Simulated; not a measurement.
**Slab of fcc Ag (100), 5 layers**

The slab is cut from the fcc crystal, the stable phase, as relaxed on PAW files (17.29 Å³/atom), with 16 Å of vacuum and a dipole correction:

```
CELL_PARAMETERS angstrom
2.90255 0.00000 0.00000
0.00000 2.90255 0.00000
0.00000 0.00000 24.20970
ATOMIC_POSITIONS crystal
Ag 0.00000 0.00000 0.33045
Ag 0.50000 0.50000 0.41522
Ag 0.00000 0.00000 0.50000
Ag 0.50000 0.50000 0.58478
Ag 0.00000 0.00000 0.66955
```

All numbers are r²SCAN results (scalar-relativistic) from the program, with a Γ-centred 11×11×1 k mesh, Fermi–Dirac smearing of 0.1 eV, no spin polarisation. Methods: LAPW: all electrons, basis error target 1 meV/atom; PAW: frozen-core files, cutoff 500 eV.

The bulk energy comes from a cell in the slab's orientation on a 11×11×8 mesh. The surface energy is (E(slab) − N·E(bulk))/2A at zero smearing, the mean of both faces; thin slabs carry quantum-size effects.

The PAW files were made under PBE. The cell is 1×1, so reconstructions are forbidden, and in slabs of four or five layers the relaxations can be far larger than at a real surface.

Q: As cut, the LAPW slab lies 1.059 eV above 5 atoms of bulk. What surface energy is that?

A: Over two faces of 8.42 Å² it is 62.9 meV/Å², and times 16.02 J/m² per eV/Å² that gives γ = 1.007 J/m².

```json
{"method": "LAPW", "γ as cut (J/m²)": "1.007", "γ relaxed (J/m²)": "1.002", "Φ as cut (eV)": "4.20", "Φ relaxed (eV)": "4.18"}
{"method": "PAW", "γ as cut (J/m²)": "1.007", "γ relaxed (J/m²)": "1.001", "Φ as cut (eV)": "4.20", "Φ relaxed (eV)": "4.18"}
```

Q: How do the spacings between the planes relax?

A: From the bottom face up: d12 -2.2 % of 2.052 Å, d23 +0.4 % of 2.052 Å, d34 +0.4 % of 2.052 Å, d45 -2.2 % of 2.052 Å.

Q: What changes if the vacuum is set to 11 Å?

A: LAPW then gives: no gap, work function 4.18 eV; PAW: no gap, work function 4.18 eV. The program warns that the vacuum is too thin.

Q: A field of 0.1 V/Å is applied along the normal, atoms held. What follows?

A: LAPW finds an induced dipole of 0.0526 e·Å a cell (PAW 0.0527), that is 11.29 Å for 4πα over the area, against 8.14 Å between the outer atoms.

Q: A 3d core hole is made on one atom of each kind in every 1×1 cell (PAW hole dataset, neutral cell, valence without spin). What does it cost by layer?

A: layer 1 371.06 eV, layer 2 371.21 eV, layer 3 371.20 eV. Shifts between layers mean more than the absolute values, and a whole layer of holes screens otherwise than one hole.

Q: In the relaxed 1×1 cell, replace the outer, then the middle Ag by Cd, which changes a whole layer. What shift does this Z+1 picture give?

A: E(outer) − E(middle) = -0.12 eV by LAPW and -0.12 eV by PAW; a positive value puts the surface line at higher binding energy.

Time and hardware: 15 timed runs behind this (inputs of 2 to 5 atoms) took 3.1 to 83 s of wall time each (median 46 s), on 2 threads of Intel Xeon 6975P-C (Granite Rapids). Launch command: `dft run input.yaml --threads 2 --pin off --max-ram 4096MiB --backend cpu --events-out ev --progress --plain --runs-dir out`. The hosts were shared with other jobs. The program was a development build.
